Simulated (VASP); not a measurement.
# AlGaN2 (Pmc2_1) in VASP: a series of runs

The runs below take AlGaN2 through relaxation of cell and atoms, single point, with PBE, r2SCAN.

Everything below comes from runs of VASP 6.6.1. Logs are shortened: lines on timing, memory, paths and dates and some standing lists are left out, and cuts for length are marked.

### 1 The crystal as given

It takes space group Pmc2_1 (No. 26, orthorhombic). Conventional cell: a = 3.177 Å, b = 5.491 Å, c = 5.136 Å, α = 90.00°, β = 90.00°, γ = 90.00°. Around Al (site symmetry m) lie 4 N at 1.90 to 1.91 Å. Ga (site symmetry m) is surrounded by 4 N at 1.97 to 1.98 Å. Around N (site symmetry m) lie 2 Al at 1.90 to 1.91 Å and 2 Ga at 1.97 Å. Around N (site symmetry m) lie 2 Al at 1.90 Å and 2 Ga at 1.97 to 1.98 Å.

The cell was built by a generator and needn't be a form met in nature.

### 2 Relaxation of cell and atoms, PBE

Input file INCAR:

```
ALGO     = Normal         # electronic algorithm
EDIFF    = 1E-6           # SCF threshold, eV
EDIFFG   = -0.01          # ionic threshold
ENCUT    = 520            # plane-wave cutoff, eV
GGA      = PE             # functional
IBRION   = 2              # ionic algorithm
ISIF     = 3              # what is computed and relaxed
ISMEAR   = 0              # smearing method
KPAR     = 8            
LASPH    = T              # aspherical terms in the spheres
LCHARG   = F              # write CHGCAR
LREAL    = F              # projectors in reciprocal space
LWAVE    = F              # write WAVECAR
NELM     = 120            # most SCF steps
NSW      = 90             # ionic steps
PREC     = Accurate       # precision mode
SIGMA    = 0.03           # smearing width, eV
```

Input file KPOINTS:

```
k-points
0
Gamma
  8 6 6
```

Input file POSCAR:

```
AlGaN2
1.0
    3.1770000000      0.0000000000      0.0000000000
    0.0000000000      5.4910000000      0.0000000000
    0.0000000000      0.0000000000      5.1360000000
Al Ga N
2 2 4
Direct
    0.0000000000      0.8340921500      0.5007788200
    0.0000000000      0.1659078500      0.0007788200
    0.5000000000      0.3325441600      0.5007788200
    0.5000000000      0.6674558400      0.0007788200
    0.0000000000      0.1586232000      0.3718847400
    0.5000000000      0.6751047200      0.3866822400
    0.0000000000      0.8413768000      0.8718847400
    0.5000000000      0.3248952800      0.8866822400
```

Potentials or basis: VASP PAW PBE potentials, release 64 (Al, Ga_d, N).

Command:

```sh
$ cat potpaw_PBE.64/Al/POTCAR potpaw_PBE.64/Ga_d/POTCAR potpaw_PBE.64/N/POTCAR > POTCAR
$ mpirun -np 8 vasp_std > vasp.out
```

OUTCAR:

```text
EDIFF = 1E-6
   EDIFFG = -0.01
   ENCUT = 520
   GGA = PE
   IBRION = 2
   ISIF = 3
   ISMEAR = 0
   LASPH = T
   LREAL = F
   NELM = 120
   NSW = 90
   PREC = Accurate

 ion  position               nearest neighbor table
   1  0.000  0.834  0.501-   5 1.90   6 1.90   6 1.90   7 1.91   2 3.15   2 3.15
   2  0.000  0.166  0.001-   7 1.90   8 1.90   8 1.90   5 1.91   1 3.15   1 3.15
   3  0.500  0.333  0.501-   5 1.97   5 1.97   6 1.97   8 1.98
   4  0.500  0.667  0.001-   7 1.97   7 1.97   8 1.97   6 1.98
   5  0.000  0.159  0.372-   1 1.90   2 1.91   3 1.97   3 1.97
   6  0.500  0.675  0.387-   1 1.90   1 1.90   3 1.97   4 1.98
   7  0.000  0.841  0.872-   2 1.90   1 1.91   4 1.97   4 1.97
   8  0.500  0.325  0.887-   2 1.90   2 1.90   4 1.97   3 1.98

  LATTYP: Found a simple orthorhombic cell.
 ALAT       =     3.1770000000
 B/A-ratio  =     1.6166194523
 C/A-ratio  =     1.7283600881

  Lattice vectors:

 A1 = (  -3.1770000000,   0.0000000000,   0.0000000000)
 A2 = (   0.0000000000,   0.0000000000,   5.1360000000)
 A3 = (   0.0000000000,   5.4910000000,   0.0000000000)

Analysis of symmetry for initial positions (statically):
=====================================================================
 Subroutine PRICEL returns:
 Original cell was already a primitive cell.

 Routine SETGRP: Setting up the symmetry group for a
 simple orthorhombic supercell.

 Subroutine GETGRP returns: Found  4 space group operations
 (whereof  2 operations were pure point group operations)
 out of a pool of  8 trial point group operations.

The static configuration has the point symmetry C_1h.
 The point group associated with its full space group is C_2v.

Analysis of symmetry for dynamics (positions and initial velocities):
=====================================================================
 Subroutine PRICEL returns:
 Original cell was already a primitive cell.

 Routine SETGRP: Setting up the symmetry group for a
 simple orthorhombic supercell.

 Subroutine GETGRP returns: Found  4 space group operations
 (whereof  2 operations were pure point group operations)
 out of a pool of  8 trial point group operations.

The dynamic configuration has the point symmetry C_1h.
 The point group associated with its full space group is C_2v.

 Subroutine INISYM returns: Found  4 space group operations
 (whereof  2 operations are pure point group operations),
 and found     1 'primitive' translations

----------------------------------------------------------------------------------------

                                     Primitive cell
[... 116 lines left out ...]
   EMIN   =  10.00;   EMAX   =-10.00  energy-range for DOS
   EFERMI =   0.00;   METHOD = LEGACY
   ISMEAR =     0;   SIGMA  =   0.03  broadening in eV -4-tet -1-fermi 0-gaus
   EFERMI_NEDOS =   21; number of points for ismear=-14 and -15
   IALGO  =     38    algorithm
   IMIX   =      4    mixing-type and parameters
     AMIX     =   0.40;   BMIX     =  1.00
     AMIX_MAG =   1.60;   BMIX_MAG =  1.00
  volume/ion in A,a.u.               =      11.20        75.58
  Fermi-wavevector in a.u.,A,eV,Ry     =   1.365562  2.580538 25.371590  1.864759
  Thomas-Fermi vector in A             =   2.491779
   LORBIT       =      0    0 simple, 1 ext, 2 COOP (PROOUT), +10 PAW based schemes
   GGA     = PE    functional components
   LHFCALC =     F    Hartree Fock is set to
   AEXX    =    0.0000 exact exchange contribution
   IVDW    =     0    specifies the selected vdW correction
   LEPSILON=     F    determine dielectric tensor
   LRPA    =     F    only Hartree local field effects (RPA)
 conjugate gradient relaxation of ions
 non-spin polarized calculation
 Gauss-broadening in eV      SIGMA  =   0.03
  energy-cutoff  :      520.00
  volume of cell :       89.60
 maximum number of plane-waves:      2448
 NGX is ok and might be reduce to    24
   NGX = 11   NGY = 21   NGZ = 19

--------------------------------------- Ionic step        1  -------------------------------------------

 number of electron      51.9999992 magnetization

 Free energy of the ion-electron system (eV)
  ---------------------------------------------------
  ext. energy  EPLUGINS =         0.00000000
  ---------------------------------------------------
  free energy    TOTEN  =       -54.07291270 eV

  energy without entropy =      -54.07291270  energy(sigma->0) =      -54.07291270

------------------------ aborting loop because EDIFF is reached ----------------------------------------

  FORCE on cell =-STRESS in cart. coord.  units (eV):
  Direction    XX          YY          ZZ          XY          YZ          ZX
  --------------------------------------------------------------------------------------
  -------------------------------------------------------------------------------------
  Total       -0.2151057     -0.1699155      0.1722132      0.0000000      0.0000000      0.0000000
  in kB       -3.8465269     -3.0384343      3.0795218      0.0000000      0.0000000      0.0000000
  external PRESSURE =      -1.2684798 kB  Pullay stress =       0.0000000 kB
[... 239 lines left out ...]
--------------------------------------- Ionic step        7  -------------------------------------------

 number of electron      51.9999991 magnetization

 Free energy of the ion-electron system (eV)
  ---------------------------------------------------
  ext. energy  EPLUGINS =         0.00000000
  ---------------------------------------------------
  free energy    TOTEN  =       -54.07434290 eV

  energy without entropy =      -54.07434290  energy(sigma->0) =      -54.07434290

 E-fermi :   5.5218     XC(G=0): -11.1979

 val. band max:        5.3913112586   @ k =   0.0000   0.0000   0.0000
 cond. band min:       8.2398902997   @ k =   0.0000   0.0000   0.0000
 fundamental gap:      2.8485790410
 Fermi energy:         5.5217545887

 k-point     1 :       0.0000    0.0000    0.0000
  band No.  band energies     occupation
      1      -9.9392      2.00000
      2      -8.9136      2.00000
      3      -8.6426      2.00000
      4      -8.5963      2.00000
      5      -7.5866      2.00000
      6      -7.5818      2.00000
[... 805 lines left out ...]
     30      12.9192      0.00000
     31      13.0961      0.00000

 [... further k-points ...]

------------------------ aborting loop because EDIFF is reached ----------------------------------------

  FORCE on cell =-STRESS in cart. coord.  units (eV):
  Direction    XX          YY          ZZ          XY          YZ          ZX
  --------------------------------------------------------------------------------------
  -------------------------------------------------------------------------------------
  Total        0.0005441      0.0044285      0.0119457      0.0000000      0.0000000      0.0000000
  in kB        0.0097393      0.0792618      0.2138075      0.0000000      0.0000000      0.0000000
  external PRESSURE =       0.1009362 kB  Pullay stress =       0.0000000 kB
[... 23 lines left out ...]
  FREE ENERGIE OF THE ION-ELECTRON SYSTEM (eV)
  ---------------------------------------------------
  free  energy   TOTEN  =       -54.0743428956 eV

  energy  without entropy=      -54.0743428956  energy(sigma->0) =      -54.07434290

 reached required accuracy - stopping structural energy minimisation
```

OSZICAR:

```text
N       E                     dE             d eps       ncg     rms          rms(c)
DAV:   1     0.500102520964E+03    0.50010E+03   -0.24687E+04  5249   0.252E+03
DAV:   2     0.172237481067E+02   -0.48288E+03   -0.46644E+03  5930   0.614E+02
DAV:   3    -0.583561097627E+02   -0.75580E+02   -0.74579E+02  5534   0.180E+02
DAV:   4    -0.628740085015E+02   -0.45179E+01   -0.44994E+01  7326   0.486E+01
[... 47 lines left out ...]
       N       E                     dE             d eps       ncg     rms          rms(c)
DAV:   1    -0.540743605873E+02   -0.25747E-04   -0.28366E-03  6020   0.513E-01    0.350E-02
DAV:   2    -0.540743497502E+02    0.10837E-04   -0.19452E-04  6922   0.201E-01    0.169E-02
DAV:   3    -0.540743438932E+02    0.58569E-05   -0.19410E-05  7949   0.606E-02    0.668E-03
DAV:   4    -0.540743428956E+02    0.99766E-06   -0.47935E-06  5172   0.179E-02
   7 F= -.54074343E+02 E0= -.54074343E+02  d E =-.305751E-04
```

Run time: 2 min. Hardware: 8 MPI ranks of Intel Xeon Platinum 8488C (Sapphire Rapids), shared host; peak memory 0.36 GiB.

Results:

```
Free energy                            : -54.0743 eV
Relaxed volume                         : 11.19 Å³/atom
Relaxed cell                           : a = 3.173 Å, b = 5.486 Å, c = 5.142 Å, α = 90.00°, β = 90.00°, γ = 90.00°
Space group after relaxing (to 0.05 Å) : Pmc2_1 (No. 26)
Energy gained by relaxing              : 0.2 meV/atom
Ionic steps                            : 7
Pressure after relaxing                : 0.0 GPa
Largest force after relaxing           : 0.009 eV/Å
Band gap on the k mesh                 : 2.85 eV, direct
```

Forces in eV/Å, atoms in the order of the input:
```
Al   0.000 -0.005 -0.002
Al   0.000  0.005 -0.002
Ga   0.000 -0.005 -0.005
Ga   0.000  0.005 -0.005
N    0.000 -0.008  0.003
N    0.000 -0.001  0.003
N    0.000  0.008  0.003
N    0.000  0.001  0.003
```

Step by step:
```tsv
step	energy change (eV)	largest force (eV/Å)	pressure (GPa)	volume (Å³)
1	0.0000	0.0936	-0.13	89.60
2	-0.0011	0.0508	0.13	89.48
3	-0.0013	0.0342	0.04	89.51
4	-0.0014	0.0126	-0.01	89.54
5	-0.0014	0.0142	-0.08	89.55
6	-0.0014	0.0105	0.08	89.49
7	-0.0014	0.0085	0.01	89.52
```

Final structure:
```
Al Ga N
1.0
     3.17339    0.00000    0.00000
     0.00000    5.48584    0.00000
     0.00000    0.00000    5.14202
Al Ga N
2 2 4
Cartesian
  0.0000 4.5779 2.5744
  0.0000 0.9079 0.0034
  1.5867 1.8197 2.5775
  1.5867 3.6662 0.0065
  0.0000 0.8728 1.9106
  1.5867 3.6989 1.9881
  0.0000 4.6130 4.4816
  1.5867 1.7869 4.5591
```

Levels at points of the mesh, in eV from the valence-band top:
| k point | band 22 | band 23 | band 24 | band 25 | band 26 | band 27 | band 28 | band 29 | band 30 | band 31 |
| --- | --- | --- | --- | --- | --- | --- | --- | --- | --- | --- |
| (0.00, 0.00, 0.00) | -0.82 | -0.55 | -0.05 | 0.00 | 0.00 | 2.85 | 4.95 | 5.58 | 5.94 | 7.15 |
| (0.50, 0.00, 0.00) | -2.93 | -1.83 | -1.78 | -1.59 | -1.57 | 5.76 | 5.81 | 6.96 | 7.30 | 7.98 |
| (0.00, 0.50, 0.00) | -1.53 | -0.61 | -0.47 | -0.44 | -0.23 | 5.04 | 5.07 | 6.50 | 7.12 | 7.62 |
| (0.50, 0.50, 0.00) | -2.23 | -1.97 | -1.82 | -0.86 | -0.59 | 4.96 | 5.58 | 5.77 | 5.78 | 6.13 |
| (0.00, 0.00, 0.50) | -1.49 | -0.43 | -0.43 | -0.39 | -0.39 | 4.78 | 4.78 | 5.28 | 5.28 | 8.43 |
| (0.50, 0.00, 0.50) | -2.96 | -1.35 | -1.35 | -1.06 | -1.06 | 5.97 | 5.97 | 6.40 | 6.40 | 8.15 |
| (0.00, 0.50, 0.50) | -1.56 | -1.27 | -1.27 | -0.83 | -0.83 | 5.62 | 5.62 | 6.14 | 6.14 | 7.80 |
| (0.50, 0.50, 0.50) | -1.62 | -1.49 | -1.49 | -1.37 | -1.37 | 4.60 | 4.60 | 5.05 | 5.05 | 7.50 |

A k mesh can miss the band edges. As with any semilocal functional, this PBE gap is likely too small.

(Part 1 of 2 ends here.)
